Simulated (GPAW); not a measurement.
Runs of GPAW 26.7.0 on VSe. Symmetry: Pm-3m, No. 221, cubic system. The conventional cell has a = 3.320 Å, b = 3.320 Å, c = 3.320 Å, α = 90.00°, β = 90.00°, γ = 90.00°. V (site symmetry m-3m) has 8 Se at 2.87 Å as nearest neighbours. Around Se (site symmetry m-3m) lie 8 V at 2.87 Å. The cell comes from a database or a generator and needn't be the stable form of this composition.

| level | potentials or basis | spin | U | fixed moment (μB) | gap on the mesh (eV) | pressure (GPa) | moment (μB) |
| --- | --- | --- | --- | --- | --- | --- | --- |
| PBE+U | GPAW PAW data sets (gpaw-data 1.2.1), pw | off | V d U = 2 eV | - | none | (a) | - |
| PBE+U | GPAW PAW data sets (gpaw-data 1.2.1), pw | collinear, random start | V d U = 2 eV | - | none | -2.4 | 2.97 |
| PBEsol+U | PAW data sets generated in the run's folder for this functional, pw | collinear, zero start | V d U = 6 eV | - | none | -6.8 | 0.00 |
| PBE+U | GPAW PAW data sets (gpaw-data 1.2.1), pw | collinear, zero start | V d U = 4 eV | 0.0 | - | (b) | 0.00 |
| PBEsol+U | PAW data sets generated in the run's folder for this functional, pw | collinear, ferromagnetic start | V d U = 6 eV | 3.0 | - | 10.3 | 3.00 |

Alike in all rows: task single point; cell as given; k mesh 6 × 6 × 6; cutoff (eV) 600; smearing gaussian 0.05 eV.

Task: Estimate the missing entries.

Result: (a) -13.5; (b) -7.6.

Caveats: the total moment is fixed, so each spin has its own Fermi level (some runs); U without spin polarisation on a metal has little footing (some runs).

A k mesh can miss the band edges, and the runs leave out spin-orbit coupling on Se.

A gap of «none» marks a metal or a gap under the smearing width.

Wall times with 2 atoms in the input: PBE+U single point (3 runs), 7.7 to 16 s each; PBEsol+U single point (2 runs), 23 to 27 s each. They ran on one thread of Arm Neoverse V2. The times give a sense of scale, and aren't a controlled comparison. The hosts were shared with other jobs.
